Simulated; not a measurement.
**CuCl: a single-point run**

The task is a single-point run on CuCl. The structure is shown as the input types it. The cell is built on a prototype (rocksalt) and needn't be the phase found in nature.

Computed with an electronic-structure code (density functional or hybrid calculation with the settings of its input, plane waves (as first typed), unless a step's input says otherwise).

2 further runs of the same task are left out: 2 that didn't finish.

## Step 1: The structure to begin with

Symmetry: Fm-3m, No. 225, cubic system. Conventional cell: a = 5.082 Å, b = 5.082 Å, c = 5.082 Å, α = 90.00°, β = 90.00°, γ = 90.00°. Cu (site symmetry m-3m) is surrounded by 6 Cl at 2.54 Å. Around Cl (site symmetry m-3m) lie 6 Cu at 2.54 Å.

Structure file:

```cif
data_structure
_symmetry_space_group_name_H-M 'P 1'
_symmetry_Int_Tables_number 1
_cell_length_a 3.5932
_cell_length_b 3.5932
_cell_length_c 3.5932
_cell_angle_alpha 60.000
_cell_angle_beta 60.000
_cell_angle_gamma 60.000
_cell_volume 32.80
loop_
_atom_site_label
_atom_site_type_symbol
_atom_site_fract_x
_atom_site_fract_y
_atom_site_fract_z
_atom_site_occupancy
Cu1 Cu 0.00000 0.00000 0.00000 1
Cl1 Cl 0.50000 0.50000 0.50000 1
```

## Step 2: The run

The input, input.yaml:

```yaml
crystal:
  lattice:
    - [0.0, 2.540771917, 2.540771917]
    - [2.540771917, 0.0, 2.540771917]
    - [2.540771917, 2.540771917, 0.0]
  atoms:
    - { symbol: Cu, position: [0.0, 0.0, 0.0] }
    - { symbol: Cl, position: [0.5, 0.5, 0.5] }
kpoints:
  mp_grid: { grid: [6, 6, 6] }
hamiltonian:
  xc: pbe
scf:
  occupations: { method: fixed }
  n_extra_bands: 4
  max_iter: 94
output:
  forces: true
  stress: true
  eigenvalues: true
basis:
  ecutwfc: 80
```

Launch:

```
> dft run input.yaml --threads 4 --pin off --max-ram 3686MiB --backend cpu --events-out ev --progress --plain --runs-dir out
```

Q: Will this input give a usable result? If not, why, and what should change?

This run ends as converged, with warnings (band overlap at count, cutoff below recommended, metallic iterate). It gives a pressure of -353 GPa, which is large.

The suspect setting: basis.ecutwfc is 80. The cutoff lies far under what these potentials need. The potentials' recommended cutoff is 420 eV.

The test: delete basis.ecutwfc (the default then holds).

Run times: of two timed runs behind this (inputs of 2 atoms), the shorter took 0.73 s of wall time and the longer 1.4 s, on 4 threads (processor not recorded). Of these: PBE single point, 1.4 s. The program was a development build.
